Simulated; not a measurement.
Computed with DFT PBE, scalar-relativistic, plane waves, PAW. Cutoff 420 eV, Γ-centred meshes of about 0.25 Å⁻¹ or finer for metals and 0.3 Å⁻¹ for insulators (2π included), Gaussian smearing. No spin polarisation.

Relaxed structures of Cs2ScCd2, with energies over the first row. Coordination counts all near atoms (those within 1.25 times the shortest distance at each site; a plus sign parts nearer from farther groups; a slash parts the counts of unlike sites).

```
#    form                    sites  V (Å³/atom)             coordination  ΔE (meV/atom)
1    Cmmm      Cs 4i; Sc 2a; Cd 4j         41.5       Cs 9, Sc 8+4, Cd 5              0
2  P4/mmm  Cs 2g; Sc 1b; Cd 1c, 1d         43.9  Cs 1+8, Sc 4+2, Cd 4/12            192
```

A further structure, relaxed alike:

```cif
data_structure
_symmetry_space_group_name_H-M 'P4/nmm:1'
_symmetry_Int_Tables_number 129
_cell_length_a 5.2608
_cell_length_b 5.2608
_cell_length_c 18.8966
_cell_angle_alpha 90.000
_cell_angle_beta 90.000
_cell_angle_gamma 90.000
_cell_volume 522.99
loop_
_atom_site_label
_atom_site_type_symbol
_atom_site_symmetry_multiplicity
_atom_site_Wyckoff_symbol
_atom_site_fract_x
_atom_site_fract_y
_atom_site_fract_z
_atom_site_occupancy
Cs1 Cs 2 a 0.50000 0.50000 0.00000 1
Cs2 Cs 2 c 0.50000 0.00000 0.26083 1
Sc1 Sc 2 c 0.50000 0.00000 0.50013 1
Cd1 Cd 4 f 0.50000 0.50000 0.41574 1
```

Q: Where does it fall in the ranking, and at what energy?

A: It falls between rows 1 and 2, 63 meV/atom above row 1, with space group P4/nmm (No. 129) and 52.3 Å³/atom. Counting all near atoms, this cell has Cs 4/4+1, Sc 8+4, Cd 5+4 and row 1 has Cs 9, Sc 8+4, Cd 5. Cs on a site of symmetry -4m2 is surrounded by 4 Cs at 3.72 Å and 4 Cs at 5.26 Å; Cs on a site of symmetry 4mm has 4 Cd at 3.94 Å, 1 Sc at 4.52 Å and 4 Cs at 5.26 Å; Sc has 8 Cd at 3.07–3.08 Å, 4 Sc at 3.72 Å and 1 Cs at 4.52 Å; Cd is surrounded by 4 Sc at 3.07–3.08 Å, 1 Cd at 3.18 Å, 4 Cd at 3.72 Å and 2 Cs at 3.94 Å.

Even the lowest cell shown lies +0.06 eV/atom against the elements' standard structures at this level. A magnetic state wasn't ruled out in cells without spin, among them P4/nmm. Trial moments fell under 0.15 μB along the way in Cmmm, P4/nmm and P4/mmm; another start might hold them. With atoms moved at random, row 1 came back. Row 2 and the further cell had no clear such test and can be saddle points. Some candidate types were left out of the draw beforehand, so a known form may be missing.

Wall times, where recorded: PBE single point (3 runs, 5 to 10 atoms), 21 to 89 s each on one thread; PBE cell relaxation (3 runs, 5 to 10 atoms), 1.8 to 5 min each on one thread; PBE phonon run, 6.5 min on 3 threads. They ran on Intel Xeon Platinum 8488C (Sapphire Rapids). Launch command of the longest: `dft run input.yaml --threads 3 --pin off --max-ram 7680MiB --backend cpu --events-out ev --progress --plain --runs-dir out`. This isn't a like-for-like benchmark. The hosts were shared, and the program was a development build.
